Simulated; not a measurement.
Computed with DFT PBE, scalar-relativistic, plane waves, PAW. All cells share a 420 eV cutoff and Γ-centred k meshes spaced at most about 0.3 Å⁻¹ (about 0.25 or finer for metals, 2π included). No spin polarisation in the final relaxations.

All energies are static (0 K, no zero-point motion).

Two relaxed structures of BeBi2C2:

1.

```cif
data_structure
_symmetry_space_group_name_H-M 'P-6m2'
_symmetry_Int_Tables_number 187
_cell_length_a 3.6062
_cell_length_b 3.6062
_cell_length_c 10.2726
_cell_angle_alpha 90.000
_cell_angle_beta 90.000
_cell_angle_gamma 120.000
_cell_volume 115.69
loop_
_atom_site_label
_atom_site_type_symbol
_atom_site_symmetry_multiplicity
_atom_site_Wyckoff_symbol
_atom_site_fract_x
_atom_site_fract_y
_atom_site_fract_z
_atom_site_occupancy
Be1 Be 1 a 0.00000 0.00000 0.00000 1
Bi1 Bi 2 h 0.33333 0.66667 0.26319 1
C1 C 2 g 0.00000 0.00000 0.83930 1
```

2.

```cif
data_structure
_symmetry_space_group_name_H-M 'P-3m1'
_symmetry_Int_Tables_number 164
_cell_length_a 5.0266
_cell_length_b 5.0266
_cell_length_c 4.6152
_cell_angle_alpha 90.000
_cell_angle_beta 90.000
_cell_angle_gamma 120.000
_cell_volume 100.99
loop_
_atom_site_label
_atom_site_type_symbol
_atom_site_symmetry_multiplicity
_atom_site_Wyckoff_symbol
_atom_site_fract_x
_atom_site_fract_y
_atom_site_fract_z
_atom_site_occupancy
Be1 Be 1 a 0.00000 0.00000 0.00000 1
Bi1 Bi 2 d 0.33333 0.66667 0.17583 1
C1 C 2 c 0.00000 0.00000 0.63707 1
```

Question: Which form is favoured at zero pressure, and by what margin per atom?

Answer: Cell 2 is lower, by 272 meV/atom. Cell 1 has space group P-6m2 (No. 187), 23.1 Å³/atom and a gap of 0.98 eV on its mesh; cell 2 has space group P-3m1 (No. 164), 20.2 Å³/atom and no gap. Counting C atoms around Be and Bi (those within 1.25 times the shortest such distance or 1.15 times the sum of covalent radii; a plus sign parts nearer from farther groups; the shortest distance is added where it is long for a bond), cell 1 has Be 2, Bi 3 and cell 2 has Be 2, Bi 3+3 from 3.0 Å. Cell 2 holds C–C pairs (shortest 1.27 Å); in cell 1 the shortest C–C distance is 3.30 Å. Even the lower one lies +0.67 eV/atom against the reference forms of the elements (uncorrected), so neither is stable at this level. Both come from invented guesses.

No dispersion correction is applied, so the spacing and binding between layers, chains or molecules are poorly described (P-6m2), and this can change margins and order among such cells. These runs have no spin–orbit coupling, which can matter for Bi. Kohn–Sham gaps at this level usually fall short of measured ones. The missing spin–orbit coupling can work the other way here. Cells relaxed within their symmetry can be saddle points.

Run times: of two of the runs behind this (PBE cell relaxation; inputs of 5 atoms), the shorter took 89 s of wall time and the longer 1.7 min, on one thread of Arm Neoverse V1. Launch command: `dft run input.yaml --threads 1 --pin off --max-ram 2560MiB --backend cpu --events-out ev --progress --plain --runs-dir out`. The hosts were shared, and the program was a development build.
